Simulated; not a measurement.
# What DFT gives for CaIr2

```
Ir Ca
1.0
    -0.00426    3.65166    3.71254
     3.79049   -0.02480    3.73308
     3.69351    3.57523    0.07217
Ir Ca
4 2
Cartesian
  4.7271 4.5680 4.8682
  4.6566 2.8639 2.6776
  2.6557 2.6547 4.6741
  2.7770 4.5482 2.7655
  3.7185 7.1680 3.8269
  1.8409 1.8223 1.9985
```

Single point with revPBE, no spin polarisation. Cutoff 420 eV, PAW datasets, 4×4×4 Γ-centred k mesh, fermi-dirac filling (width 0.1 eV).

**Question.** What is the formation energy?

**Answer.** -0.07 eV an atom against the elements' usual phases (free molecules for gases, crystals otherwise, with no correction for O₂ or N₂), so it is bound against them; other compounds may still compete. Relaxing would lower it.

**Question.** What does the stress say?

**Answer.** The pressure is 29.3 GPa (compression positive), so with the atoms held at these fractions the cell would first expand; the forces are large, so a full relaxation may end otherwise. The principal stresses 24.8, 26.3, 37.0 GPa differ, so its shape would change too.

**Question.** What do density and ELF say about some of the short contacts?

**Answer.** Ir–Ir at 2.33 Å: least valence density 0.91 e/Å³ and ELF 0.37 there. Ir–Ca at 2.75 Å: least valence density 0.26 e/Å³ and ELF 0.13 there. Ca–Ca at 3.08 Å: least valence density 0.07 e/Å³ and ELF 0.02 there. These are pseudo-fields; inside the PAW spheres they differ from the all-electron ones.

**Question.** What happens at the Fermi level?

**Answer.** It is a metal, with about 4.5 states/eV a cell as the mean within 0.25 eV of the Fermi level, mostly Ir d (86 %).

Origin: a cell with some sites substituted, so it need not be a known compound. Caveats: the k mesh is coarse if the cell is a metal; atoms or cell far from equilibrium; forces of this functional can be a tenth off on these datasets.

Timing: the run behind this (6 atoms in its input) needed 9.5 s of wall time on 2 threads (processor not recorded). The program was a development build.
